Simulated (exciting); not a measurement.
# PdS (Fm-3m) in exciting: further runs, part 2 of 2

exciting sodium. Earlier steps stand in the parts before.

## (3) Effective masses, XPBE, spin-orbit coupling, no magnetisation

input.xml reads:

```xml
<input>
  <title>PdS</title>
  <structure speciespath="./" tshift="false">
    <crystal scale="7.2903751882">
      <basevect>0.000000000000 0.707106781183 0.707106781183</basevect>
      <basevect>0.707106781183 0.000000000000 0.707106781183</basevect>
      <basevect>0.707106781183 0.707106781183 0.000000000000</basevect>
    </crystal>
    <species speciesfile="Pd.xml" rmt="2.3">
      <atom coord="0.500000000000 0.500000000000 0.500000000000"/>
    </species>
    <species speciesfile="S.xml" rmt="1.9">
      <atom coord="0.000000000000 0.000000000000 0.000000000000"/>
    </species>
  </structure>
  <groundstate do="fromscratch" ngridk="8 8 8" rgkmax="6.5" gmaxvr="14" lmaxapw="10" lmaxmat="10" lmaxvr="8" stype="Methfessel-Paxton 1" swidth="0.00183747" nempty="50" ValenceRelativity="iora*" epsengy="1e-05" epspot="1e-05" maxscl="60" outputlevel="normal">
    <libxc exchange="XC_GGA_X_XPBE" correlation="XC_GGA_C_XPBE"/>
    <spin spinorb="true"/>
  </groundstate>
  <properties>
    <masstensor vklem="0.5 0.5 0.5" ndspem="1" deltaem="0.025"/>
  </properties>
</input>
```

Potentials or basis: all-electron LAPW+lo, shipped species files, valence relativity iora*.

Launch:

```
$ OMP_NUM_THREADS=1 exciting_smp
```

INFO.OUT:

```text
================================================================================
EXCITING SODIUM started
[... 10 lines left out ...]

 Lattice vectors (cartesian) :
      0.0000000000      5.1550737329      5.1550737329
      5.1550737329      0.0000000000      5.1550737329
      5.1550737329      5.1550737329      0.0000000000

 Reciprocal lattice vectors (cartesian) :
     -0.6094175983      0.6094175983      0.6094175983
      0.6094175983     -0.6094175983      0.6094175983
      0.6094175983      0.6094175983     -0.6094175983

 Unit cell volume                           :     273.9899542048
 Brillouin zone volume                      :       0.9053259422

 Species :    1 (Pd)
     parameters loaded from                 :    Pd.xml
     name                                   :    palladium
     nuclear charge                         :     -46.00000000
     electronic charge                      :      46.00000000
     atomic mass                            :  193991.79260000
     muffin-tin radius                      :       2.30000000
     # of radial points in muffin-tin       :     350

     atomic positions (lattice) :
       1 :   0.50000000  0.50000000  0.50000000

 Species :    2 (S)
     parameters loaded from                 :    S.xml
     name                                   :    sulphur
     nuclear charge                         :     -16.00000000
     electronic charge                      :      16.00000000
     atomic mass                            :   58452.74216000
     muffin-tin radius                      :       1.90000000
     # of radial points in muffin-tin       :     300

     atomic positions (lattice) :
       1 :   0.00000000  0.00000000  0.00000000

 Total number of atoms per unit cell        :       2

 Spin treatment                             :    spin-polarised
 Spin-orbit coupling is included
 Global magnetic field (cartesian) :        0.00000000   0.00000000   0.00000000
 non-collinear magnetisation

 Number of Bravais lattice symmetries       :      48
 Number of crystal symmetries               :      48

 k-point grid                               :       8    8    8
 Total number of k-points                   :      29
 k-point set is reduced with crystal symmetries

 R^MT_min * |G+k|_max (rgkmax)              :       6.50000000
 Species with R^MT_min                      :       2 (S)
 Maximum |G+k| for APW functions            :       3.42105263
 Maximum |G| for potential and density      :      14.00000000

 G-vector grid sizes                        :      36    36    36
 Total number of G-vectors                  :   12627

 Maximum angular momentum used for
     APW functions                          :      10
     computing H and O matrix elements      :      10
     potential and density                  :       8
     inner part of muffin-tin               :       2

 Total nuclear charge                       :     -62.00000000
 Total electronic charge                    :      62.00000000
 Total core charge                          :      38.00000000
 Total valence charge                       :      24.00000000

 Number of empty states                     :      50
 Total number of valence states             :     126

 Maximum Hamiltonian size                   :     217
 Maximum number of plane-waves              :     200
 Total number of local-orbitals             :      17

 Exchange-correlation type                  :     100
     libxc; exchange: Extended PBE by Xu & Goddard III; correlation: Extended PBE by Xu & Goddard III (see libxc for references)

 Smearing scheme                            :    Methfessel-Paxton order 1, Phys. Rev. B 40, 3616 (1989)
 Smearing width                             :       0.00183747

 Using multisecant Broyden potential mixing
[... 16 lines left out ...]
+ SCF iteration number :    1                                                  +
++++++++++++++++++++++++++++++++++++++++++++++++++++++++++++++++++++++++++++++++
 Total energy                               :     -5420.15357058
 _______________________________________________________________
 Fermi energy                               :         0.24659511
 Kinetic energy                             :      5690.11942757
 Coulomb energy                             :    -10940.44782027
 Exchange energy                            :      -166.58040471
 Correlation energy                         :        -3.24477317
 No external B-field energy in total energy
[... 573 lines left out ...]
 RMS change in effective potential (target) :  0.270889E-08  ( 0.100000E-04)
 Absolute change in total energy   (target) :  0.204888E-05  ( 0.100000E-04)
 Charge distance                   (target) :  0.170569E-08  ( 0.100000E-04)

++++++++++++++++++++++++++++++++++++++++++++++++++++++++++++++++++++++++++++++++
| Convergency criteria checked for the last 2 iterations                       +
| Convergence targets achieved. Performing final SCF iteration                 +
++++++++++++++++++++++++++++++++++++++++++++++++++++++++++++++++++++++++++++++++
 Total energy                               :     -5446.97184937
 _______________________________________________________________
 Fermi energy                               :         0.17575143
 Kinetic energy                             :      5671.66638777
 Coulomb energy                             :    -10948.17447166
 Exchange energy                            :      -167.20711709
 Correlation energy                         :        -3.25664839
 No external B-field energy in total energy
[... 14 lines left out ...]
 Moments :
     interstitial                 :    -0.00000000     0.00000000    -0.00000000
     moment in muffin-tin spheres :
         atom     1    Pd         :    -0.00000000     0.00000000     0.00000000
         atom     2     S         :     0.00000000     0.00000000     0.00000000
     total moment in muffin-tins  :    -0.00000000     0.00000000     0.00000000
     total moment                 :    -0.00000000     0.00000000    -0.00000000

++++++++++++++++++++++++++++++++++++++++++++++++++++++++++++++++++++++++++++++++
[... 7 lines left out ...]

--------------------------------------------------------------------------------
- CAUTION! Warnings have been written in file WARNING.OUT !                    -
--------------------------------------------------------------------------------
================================================================================
| EXCITING SODIUM stopped                                                      =
================================================================================
```

It took 5.3 min on 1 thread of Intel Xeon Platinum 8259CL at 2.50GHz (Skylake/Cascade Lake), shared host; peak memory 0.18 GiB.

What came out:

| Item | Value |
| --- | --- |
| Band gap on the k mesh | none (metal or under the smearing width) |
| All electrons inside the program's atomic spheres | Pd 44.09; S 13.41 (radii Pd 2.3, S 1.9 bohr) |

Levels at points of the mesh, in eV from the Fermi level:
```
           k point  band 21  band 22  band 23  band 24  band 25  band 26  band 27  band 28
(0.00, 0.00, 0.00)    -1.15    -1.15    -1.03    -1.03    -1.03    -1.03     2.38     2.38
(0.50, 0.00, 0.00)    -1.01    -1.01     1.57     1.57     1.62     1.62     4.44     4.44
(0.50, 0.50, 0.00)    -1.58    -1.58    -1.23    -1.23    -0.95    -0.95     2.46     2.46
```

Effective masses (electron masses; levels in eV from the Fermi level):
| band | level | masses, principal |
| --- | --- | --- |
| 11 | -5.18 | 0.565, 1.145, 1.145 |
| 12 | -5.18 | 0.565, 1.145, 1.145 |
| 13 | -3.88 | 1.695, 4.162, 4.162 |
| 14 | -3.88 | 1.695, 4.162, 4.162 |
| 15 | -3.82 | 1.561, 4.315, 4.316 |
| 16 | -3.82 | 1.561, 4.315, 4.316 |
| 17 | -1.59 | -7.974, -7.973, -2.474 |
| 18 | -1.59 | -7.974, -7.973, -2.474 |
| 19 | -1.55 | -10.537, -10.537, -2.794 |
| 20 | -1.55 | -10.539, -10.538, -2.794 |

Caveat: total energies with spin-orbit coupling aren't reliable in this program, so none is listed and the log's shouldn't be used; the masses are finite differences along the axes, which mix bands that are degenerate at the k point.
